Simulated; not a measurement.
Debugging a comparison of enthalpies under pressure of two structures of Ir (the Python package of the program (0.2.0)).

The cells in order, each with its output:

**Cell 1**
```python
import warnings

import dft as az
import numpy as np
```

**Cell 2**
```python
K_SPACING = 0.15
OCCUPATIONS = "cold"
SIGMA = 0.05
```

**Cell 3**
```python
def sc(first, a):
    return (
        az.Lattice.cubic(a)
        .space_group(221)
        .atom(first, (0, 0, 0))
    )


def bcc(a_site, a):
    return az.Crystal.bcc(a_site, a=a)
```

**Cell 4**
```python
def run_phase(name, crystal, pressure=0.0):
    calc = (
        crystal.calculation()
        .functional(az.Functional.LDA)
        .basis(18 * az.Ha)
        .kpoints(spacing=K_SPACING)
        .occupations(OCCUPATIONS, width=SIGMA)
    )
    calc = calc.relax(force_tolerance=0.01, max_steps=30, cell=True, pressure=pressure)
    return calc.run(outdir="tmp", threads=1, backend="cpu")
```

**Cell 5**
```python
def volume_per_atom(outcome):
    return abs(np.linalg.det(outcome.lattice.cell_ang)) / len(outcome.lattice.sites)
```

**Cell 6**
```python
warnings.simplefilter("ignore")

phases = {}
phases["sc"] = sc("Ir", 2.49)
phases["bcc"] = bcc("Ir", 3.04)
```

**Cell 7**
```python
pressures = [0, 5, 10, 20]
enthalpy, volume = {name: [] for name in phases}, {name: [] for name in phases}
for p in pressures:
    for name, crystal in phases.items():
        o = run_phase(name, crystal, pressure=p)
        volume[name].append(volume_per_atom(o))
        enthalpy[name].append(o.report["energy_sigma0_ev"] / len(o.lattice.sites) + p * volume[name][-1] / 160.21766)
gap = np.array(enthalpy["bcc"]) - np.array(enthalpy["sc"])
rows = [(p, va, vb, 1000 * d) for p, va, vb, d in zip(pressures, volume["sc"], volume["bcc"], gap)]
print("   P (GPa)  V sc (A^3/atom)  V bcc (A^3/atom)  H(bcc) - H(sc) (meV/atom)")
for row in rows:
    print(f"{row[0]:10d}  {row[1]:15.3f}  {row[2]:16.3f}  {row[3]:+25.1f}")
crossings = [p0 - g0 * (p1 - p0) / (g1 - g0) for p0, p1, g0, g1 in zip(pressures, pressures[1:], gap, gap[1:]) if g0 * g1 < 0]
print("crossing near", [round(float(p), 1) for p in crossings], "GPa") if crossings else print("no crossing in this range")
```
Output:
```text
Traceback (most recent call last):
  File "<cell 7>", line 5, in <module>
    o = run_phase(name, crystal, pressure=p)
  File "<cell 4>", line 10, in run_phase
    return calc.run(outdir="tmp", threads=1, backend="cpu")
           ~~~~~~~~^^^^^^^^^^^^^^^^^^^^^^^^^^^^^^^^^^^^^^^^
TypeError: Calculation.run() got an unexpected keyword argument 'outdir'
```

Find the fault and give the corrected session.

The fault: run() has no such keyword. Mended:

```diff
--- before
+++ after
@@
     calc = calc.relax(force_tolerance=0.01, max_steps=30, cell=True, pressure=pressure)
-    return calc.run(outdir="tmp", threads=1, backend="cpu")
+    return calc.run(threads=1, backend="cpu")
```

The cells in order, each with its output:

(earlier cells as before)

```python
def run_phase(name, crystal, pressure=0.0):
    calc = (
        crystal.calculation()
        .functional(az.Functional.LDA)
        .basis(18 * az.Ha)
        .kpoints(spacing=K_SPACING)
        .occupations(OCCUPATIONS, width=SIGMA)
    )
    calc = calc.relax(force_tolerance=0.01, max_steps=30, cell=True, pressure=pressure)
    return calc.run(threads=1, backend="cpu")
```

```python
def volume_per_atom(outcome):
    return abs(np.linalg.det(outcome.lattice.cell_ang)) / len(outcome.lattice.sites)
```

```python
warnings.simplefilter("ignore")

phases = {}
phases["sc"] = sc("Ir", 2.49)
phases["bcc"] = bcc("Ir", 3.04)
```

```python
pressures = [0, 5, 10, 20]
enthalpy, volume = {name: [] for name in phases}, {name: [] for name in phases}
for p in pressures:
    for name, crystal in phases.items():
        o = run_phase(name, crystal, pressure=p)
        volume[name].append(volume_per_atom(o))
        enthalpy[name].append(o.report["energy_sigma0_ev"] / len(o.lattice.sites) + p * volume[name][-1] / 160.21766)
gap = np.array(enthalpy["bcc"]) - np.array(enthalpy["sc"])
rows = [(p, va, vb, 1000 * d) for p, va, vb, d in zip(pressures, volume["sc"], volume["bcc"], gap)]
print("   P (GPa)  V sc (A^3/atom)  V bcc (A^3/atom)  H(bcc) - H(sc) (meV/atom)")
for row in rows:
    print(f"{row[0]:10d}  {row[1]:15.3f}  {row[2]:16.3f}  {row[3]:+25.1f}")
crossings = [p0 - g0 * (p1 - p0) / (g1 - g0) for p0, p1, g0, g1 in zip(pressures, pressures[1:], gap, gap[1:]) if g0 * g1 < 0]
print("crossing near", [round(float(p), 1) for p in crossings], "GPa") if crossings else print("no crossing in this range")
```

       P (GPa)  V sc (A^3/atom)  V bcc (A^3/atom)  H(bcc) - H(sc) (meV/atom)
             0           16.112            14.317                     -392.7
             5           15.848            14.129                     -447.5
            10           15.608            13.951                     -500.2
            20           15.184            13.633                     -600.3
    no crossing in this range

The run is spin-unpolarised. At a fixed pressure a relaxation lowers the enthalpy F + PV, while F alone can rise. Spin-orbit coupling, which matters for elements this heavy, is left out. Only these two structures are compared, at zero temperature and with their symmetry kept; either may be hypothetical, and another phase may be lower than both. Differences under 10 to 15 meV an atom lie within the error of mesh and functional. The cells are prototypes set up for this calculation and needn't exist. It ran for 78 s on 1 thread of Arm Neoverse V2, with other jobs on the host, peak memory 0.41 GiB.
